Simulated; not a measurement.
An input and the part of its output that reports the observables at the nuclei.

The cell is a structure deposited in the COD, relaxed with PBE at fixed cell and then changed (volume scaled by 0.96, ions relaxed).

```yaml
crystal:
  lattice:
    - [2.5707785256, 1.4842396737, 4.7206554503]
    - [-2.5707785256, 1.4842396737, 4.7206554503]
    - [0.0, -2.9684793475, 4.7206554502]
  atoms:
    - { symbol: Li, position: [0.3564845615, 0.3564845615, 0.3564845615] }
    - { symbol: Li, position: [0.6435154385, 0.6435154385, 0.6435154385] }
    - { symbol: Nb, position: [0.1439510895, 0.1439510895, 0.1439510895] }
    - { symbol: Nb, position: [0.8560489105, 0.8560489105, 0.8560489105] }
    - { symbol: O, position: [0.5618131452, 0.9551681648, 0.2162629037] }
    - { symbol: O, position: [0.2162629037, 0.5618131452, 0.9551681648] }
    - { symbol: O, position: [0.9551681648, 0.2162629037, 0.5618131452] }
    - { symbol: O, position: [0.4381868548, 0.0448318352, 0.7837370963] }
    - { symbol: O, position: [0.7837370963, 0.4381868548, 0.0448318352] }
    - { symbol: O, position: [0.0448318352, 0.7837370963, 0.4381868548] }
kpoints:
  mp_grid: { grid: [7, 7, 7] }
scf:
  occupations: { method: fermi_dirac, width: 0.02 }
hamiltonian:
  xc: pbe
  pseudopotentials: { kind: paw }
output:
  forces: true
  stress: true
  populations: true
  efg:
    quadrupole_moments_barn: { Li: -0.0401, Nb: -0.32, O: -0.02558 }
    contact_densities: true
relax:
  f_tol: 0.02
  max_steps: 60
```

```sh
dft run input.yaml --threads 4 --pin off --max-ram 8192MiB --backend cpu --events-out ev --progress --plain --runs-dir out
```

The run relaxes the ions first, and the block belongs to the relaxed positions.

Of the output, the block on the nuclei alone is shown; the set-up, the SCF iterations, energies, forces and stress are cut.

```
--- PAW observables at the nuclei: V_zz in 10²¹ V/m², potentials from the cell's mean, atoms counted from 1 ---
  atom   1  Li V_zz =    +0.045292   η = 0.0000   by run symmetry: allowed   C_q = -0.0439 MHz
            electrostatic potential = -172.042360 V   contact ρ = 94.383691 e/Å³
  atom   2  Li V_zz =    +0.045292   η = 0.0000   by run symmetry: allowed   C_q = -0.0439 MHz
            electrostatic potential = -172.042360 V   contact ρ = 94.383691 e/Å³
  atom   3  Nb V_zz =    +7.794417   η = 0.0000   by run symmetry: allowed   C_q = -60.3098 MHz
            electrostatic potential = -6133.039757 V   contact ρ = 540932.436125 e/Å³
  atom   4  Nb V_zz =    +7.794417   η = 0.0000   by run symmetry: allowed   C_q = -60.3098 MHz
            electrostatic potential = -6133.039757 V   contact ρ = 540932.436125 e/Å³
  atom   5  O  V_zz =    +2.116451   η = 0.6853   by run symmetry: allowed   C_q = -1.3091 MHz
            electrostatic potential = -623.875220 V   contact ρ = 2157.943186 e/Å³
  atom   6  O  V_zz =    +2.116451   η = 0.6853   by run symmetry: allowed   C_q = -1.3091 MHz
            electrostatic potential = -623.875220 V   contact ρ = 2157.943186 e/Å³
  atom   7  O  V_zz =    +2.116451   η = 0.6853   by run symmetry: allowed   C_q = -1.3091 MHz
            electrostatic potential = -623.875220 V   contact ρ = 2157.943186 e/Å³
  atom   8  O  V_zz =    +2.116451   η = 0.6853   by run symmetry: allowed   C_q = -1.3091 MHz
            electrostatic potential = -623.875220 V   contact ρ = 2157.943186 e/Å³
  atom   9  O  V_zz =    +2.116451   η = 0.6853   by run symmetry: allowed   C_q = -1.3091 MHz
            electrostatic potential = -623.875220 V   contact ρ = 2157.943186 e/Å³
  atom  10  O  V_zz =    +2.116451   η = 0.6853   by run symmetry: allowed   C_q = -1.3091 MHz
            electrostatic potential = -623.875220 V   contact ρ = 2157.943186 e/Å³
```

The relaxation (4 steps) took 11 s of wall time (38 s of CPU time) and 0.64 GiB at its peak, on 4 threads of Intel Xeon Platinum 8488C (Sapphire Rapids) (x86_64; 16 cores open to the job, memory cap 8.0 GiB, no GPU), a shared host with a load of 0.3 a core.

Without spin–orbit coupling (the program notes it for Nb) the gradients can shift by some per cent, and by up to a factor of two, as the program warns. At this changed cell the PBE pressure is 6 GPa.
